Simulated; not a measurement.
Computed with DFT PBE, scalar-relativistic, plane waves, PAW. Each cell gets a short relaxation within its symmetry: 420 eV, a coarse mesh through Γ, smearing of 0.15 eV, at most 16 steps to 0.08 eV/Å and 0.8 GPa. No spin polarisation. Energies are free energies per atom, good to about 0.1 eV/atom between metallic cells, end volumes are rough, and groups of ends are read at 0.1 Å.

Two unrelaxed guesses for BeCd3S4:

A.

```yaml
crystal:
  lattice:
    - [5.73396, 0.00000, 0.00000]
    - [0.00000, 5.73396, 0.00000]
    - [0.00000, 0.00000, 5.73396]
  atoms:
    - { symbol: Be, position: [0.50000, 0.50000, 0.50000] }
    - { symbol: Cd, position: [0.00000, 0.50000, 0.50000] }
    - { symbol: Cd, position: [0.50000, 0.00000, 0.50000] }
    - { symbol: Cd, position: [0.50000, 0.50000, 0.00000] }
    - { symbol: S, position: [0.50000, 0.00000, 0.00000] }
    - { symbol: S, position: [0.00000, 0.50000, 0.00000] }
    - { symbol: S, position: [0.00000, 0.00000, 0.50000] }
    - { symbol: S, position: [0.00000, 0.00000, 0.00000] }
```

B.

```yaml
crystal:
  lattice:
    - [5.72941, 0.00000, 0.00000]
    - [0.00000, 5.72941, 0.00000]
    - [0.00000, 0.00000, 5.72941]
  atoms:
    - { symbol: Be, position: [0.00000, 0.00000, 0.00000] }
    - { symbol: Cd, position: [0.50000, 0.00000, 0.00000] }
    - { symbol: Cd, position: [0.00000, 0.00000, 0.50000] }
    - { symbol: Cd, position: [0.00000, 0.50000, 0.00000] }
    - { symbol: S, position: [0.24884, 0.24884, 0.24884] }
    - { symbol: S, position: [0.75116, 0.75116, 0.24884] }
    - { symbol: S, position: [0.75116, 0.24884, 0.75116] }
    - { symbol: S, position: [0.24884, 0.75116, 0.75116] }
```

**Question.** Which is lower as given, and which after relaxing?

**Answer.** As given, B is lower by 0.67 eV/atom. Relaxed, B is lower by 0.74 eV/atom, so the order holds. A goes from Pm-3m at 23.6 Å³/atom to Pm-3m at 19.4 Å³/atom and gains 0.12 eV/atom. B goes from P-43m at 23.5 Å³/atom to P-43m at 30.1 Å³/atom and gains 0.18 eV/atom. The closest pair in A goes from Be–Cd, Cd–S and S–S at 2.87 Å to Be–Cd, Cd–S and S–S at 2.69 Å. The closest pair in B goes from Be–S at 2.47 Å to Be–S at 2.17 Å. At the end: counting S atoms around Be and Cd (those within 1.25 times the shortest such distance or 1.15 times the sum of covalent radii; a plus sign parts nearer from farther groups; the shortest distance is added where it is long for a bond), A has Be 12+8 from 3.8 Å, Cd 4 and B has Be 4, Cd 4.

Of two of the runs behind this (PBE cell relaxation; inputs of 8 atoms), the shorter needed 13 s of wall time and the longer 14 s, on one thread of Intel Xeon Platinum 8259CL (Skylake/Cascade Lake). Launch command: `dft run input.yaml --threads 1 --pin off --max-ram 2560MiB --backend cpu --events-out ev --progress --plain --runs-dir out`. The hosts were shared with other jobs. The program was a development build.
